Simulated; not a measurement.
# BaMn2As2: the cost of one run

Method: DFT PBE, scalar-relativistic, plane waves, PAW.

## (1) The starting structure

The structure is tetragonal, space group I4/mmm (No. 139). Conventional cell: a = 3.894 Å, b = 3.894 Å, c = 13.488 Å, α = 90.00°, β = 90.00°, γ = 90.00°. Around Ba (site symmetry 4/mmm) lie 8 As at 3.37 Å. Around Mn (site symmetry -4m2) lie 4 As at 2.42 Å and 4 Mn at 2.75 Å. As (site symmetry 4mm) has 4 Mn at 2.42 Å and 4 Ba at 3.37 Å as nearest neighbours.

As a file:

```xyz
5
Lattice="-1.9469 1.9469 6.7438 1.9469 -1.9469 6.7438 1.9469 1.9469 -6.7438" Properties=species:S:1:pos:R:3 pbc="T T T"
Ba    0.0000    0.0000    0.0000
Mn    0.0000    1.9469    3.3719
Mn    1.9469    0.0000    3.3719
As    0.0000    0.0000    8.6860
As    0.0000    0.0000    4.8015
```

This cell comes from an earlier session at PBE: 20.449 Å³/atom at 0.00 GPa, on a 6×6×6 mesh.

## (2) Antiferromagnetic, in the cell as typed

input.yaml reads:

```yaml
crystal:
  lattice:
    - [-1.9468823968, 1.9468823968, 6.7437683723]
    - [1.9468823968, -1.9468823968, 6.7437683723]
    - [1.9468823968, 1.9468823968, -6.7437683723]
  atoms:
    - { symbol: Ba, position: [0.0, 0.0, 0.0] }
    - { symbol: Mn, position: [0.75, 0.25, 0.5], spin: 3.5 }
    - { symbol: Mn, position: [0.25, 0.75, 0.5], spin: -3.5 }
    - { symbol: As, position: [0.6440046936, 0.6440046936, 0.0] }
    - { symbol: As, position: [0.3559953064, 0.3559953064, 0.0] }
basis:
  ecutwfc: 300
  ecutrho_ratio: 4
kpoints:
  mp_grid: { grid: [6, 6, 6] }
hamiltonian:
  xc: pbe
scf:
  occupations: { method: gaussian, width: 0.05 }
  lower_state_search: "off"
output:
  forces: true
  stress: true
  eigenvalues: true
  populations: true
magnetization:
  spin_polarized: true
```

Started as:

```console
dft run input.yaml --threads 2 --pin off --max-ram 5120MiB --backend cpu --events-out ev --progress --plain --runs-dir out
```

What time and memory should one allow on 2 threads of Intel Xeon at 2.50GHz (Skylake/Cascade Lake), shared host?

About 26 s, with a peak of 0.47 GiB.
